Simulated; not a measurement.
The calculation used an electronic-structure code, DFT PBE, scalar-relativistic, plane waves, PAW. All cells share a 420 eV cutoff and Γ-centred k meshes spaced at most about 0.3 Å⁻¹ (about 0.25 or finer for metals, 2π included). No spin polarisation.

These are static total energies at zero pressure.

Two relaxed structures of Zr₆GeRu:

A. Space group P4/mmm (No. 123), tetragonal, a = 4.181 Å, c = 9.253 Å. Around Zr on a site of symmetry 4/mmm lie 4 Ru at 2.96 Å and 8 Zr at 3.14 Å; Zr on a second site of symmetry 4/mmm is surrounded by 4 Ge at 2.96 Å and 8 Zr at 3.09 Å; Zr on a site of symmetry 2mm is surrounded by 8 Zr at 2.96–3.14 Å, 2 Ge at 3.09 Å and 2 Ru at 3.14 Å; around Ge lie 12 Zr at 2.96–3.09 Å; Ru has 4 Zr at 2.96 Å and 8 Zr at 3.14 Å.

B. Space group P4/mmm (No. 123), tetragonal, a = 4.105 Å, c = 9.640 Å. Zr on a site of symmetry 4/mmm has 4 Ru at 2.90 Å and 8 Zr at 3.22 Å; Zr on a second site of symmetry 4/mmm is surrounded by 4 Ge at 2.90 Å and 8 Zr at 3.11 Å; Zr on a site of symmetry 2mm has 4 Zr at 2.90 Å, 2 Ge at 3.11 Å, 4 Zr at 3.11–3.22 Å and 2 Ru at 3.22 Å; Ge is surrounded by 4 Zr at 2.90 Å and 8 Zr at 3.11 Å; around Ru lie 4 Zr at 2.90 Å and 8 Zr at 3.22 Å.

Problem. Which placement of the atoms is lower in energy, and by how much?

Solution. They are level within the accuracy (under 1 meV/atom apart). The two share one framework of sites and differ in which element sits where. A has space group P4/mmm (No. 123), 20.2 Å³/atom and no gap on its mesh; B has space group P4/mmm (No. 123), 20.3 Å³/atom and no gap. Counting Ru or Zr atoms around Ge (for each partner element, those within 1.25 times its shortest distance or 1.15 times the sum of covalent radii, where it is the nearest in units of that sum or under 1.3), A and B both have Ge 12. Both come from invented guesses. The lowest form computed isn't among them: it has space group P4/mmm (No. 123), 20.5 Å³/atom and lies 89 meV/atom below the best shown.

For metals, differences of a few meV/atom aren't resolved.
